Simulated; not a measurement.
Computed with DFT PBE, scalar-relativistic, plane waves, PAW. Several structures of Zr2Zn3N2 from a search were relaxed, and the powder pattern of one of them was computed from 10° to 70° in 2θ (λ = 1.5406 Å).

Cu Kα1 powder pattern (kinematic, no thermal factors).
2θ (°) (relative intensity): 31.28 (7), 32.20 (9), 33.17 (30), 35.92 (100), 39.39 (22), 40.15 (91), 45.51 (12), 47.70 (3), 51.75 (14), 57.42 (40), 58.73 (11), 66.36 (14), 66.85 (5), 67.38 (1), 67.94 (4), 69.61 (14)

Question: Which structure gives it?
A.

```cif
data_structure
_symmetry_space_group_name_H-M 'P4mm'
_symmetry_Int_Tables_number 99
_cell_length_a 4.4172
_cell_length_b 4.4172
_cell_length_c 6.1133
_cell_angle_alpha 90.000
_cell_angle_beta 90.000
_cell_angle_gamma 90.000
_cell_volume 119.28
loop_
_atom_site_label
_atom_site_type_symbol
_atom_site_symmetry_multiplicity
_atom_site_Wyckoff_symbol
_atom_site_fract_x
_atom_site_fract_y
_atom_site_fract_z
_atom_site_occupancy
Zr1 Zr 2 c 0.00000 0.50000 0.21547 1
Zn1 Zn 2 c 0.00000 0.50000 0.72276 1
Zn2 Zn 1 b 0.50000 0.50000 0.54688 1
N1 N 1 a 0.00000 0.00000 0.21014 1
N2 N 1 b 0.50000 0.50000 0.19542 1
```

B.

```cif
data_structure
_symmetry_space_group_name_H-M 'P3m1'
_symmetry_Int_Tables_number 156
_cell_length_a 3.2072
_cell_length_b 3.2072
_cell_length_c 11.4295
_cell_angle_alpha 90.000
_cell_angle_beta 90.000
_cell_angle_gamma 120.000
_cell_volume 101.81
loop_
_atom_site_label
_atom_site_type_symbol
_atom_site_symmetry_multiplicity
_atom_site_Wyckoff_symbol
_atom_site_fract_x
_atom_site_fract_y
_atom_site_fract_z
_atom_site_occupancy
Zr1 Zr 1 b 0.33333 0.66667 0.23475 1
Zr2 Zr 1 a 0.00000 0.00000 0.00569 1
Zn1 Zn 1 c 0.66667 0.33333 0.45730 1
Zn2 Zn 1 b 0.33333 0.66667 0.80749 1
Zn3 Zn 1 a 0.00000 0.00000 0.63482 1
N1 N 1 a 0.00000 0.00000 0.34541 1
N2 N 1 c 0.66667 0.33333 0.11954 1
```

C.

```cif
data_structure
_symmetry_space_group_name_H-M 'I4/mmm'
_symmetry_Int_Tables_number 139
_cell_length_a 3.2350
_cell_length_b 3.2350
_cell_length_c 18.3711
_cell_angle_alpha 90.000
_cell_angle_beta 90.000
_cell_angle_gamma 90.000
_cell_volume 192.25
loop_
_atom_site_label
_atom_site_type_symbol
_atom_site_symmetry_multiplicity
_atom_site_Wyckoff_symbol
_atom_site_fract_x
_atom_site_fract_y
_atom_site_fract_z
_atom_site_occupancy
Zr1 Zr 4 e 0.00000 0.00000 0.18518 1
Zn1 Zn 4 e 0.00000 0.00000 0.42597 1
Zn2 Zn 2 a 0.00000 0.00000 0.00000 1
N1 N 4 e 0.00000 0.00000 0.30505 1
```

Answer: B. Its strongest line, at 2θ = 35.92°, has d = λ/(2 sin θ) = 2.498 Å and is the (1 0 2) reflection of the conventional P3m1 cell with a = 3.207 Å, c = 11.430 Å. The others have their strongest lines at 37.0° (I4/mmm); 41.3° (P4mm). In energy it lies 77 meV/atom above the lowest of those shown.

These are computed cells and needn't be stable.

Timing: 3 of the runs behind this (PBE cell relaxation; inputs of 7 atoms) needed 89 s to 7.5 min of wall time each, on one thread of Intel Xeon 6975P-C (Granite Rapids). Launch command: `dft run input.yaml --threads 1 --pin off --max-ram 2560MiB --backend cpu --events-out ev --progress --plain --runs-dir out`. The hosts were shared, so the times are rough. The program was a development build.
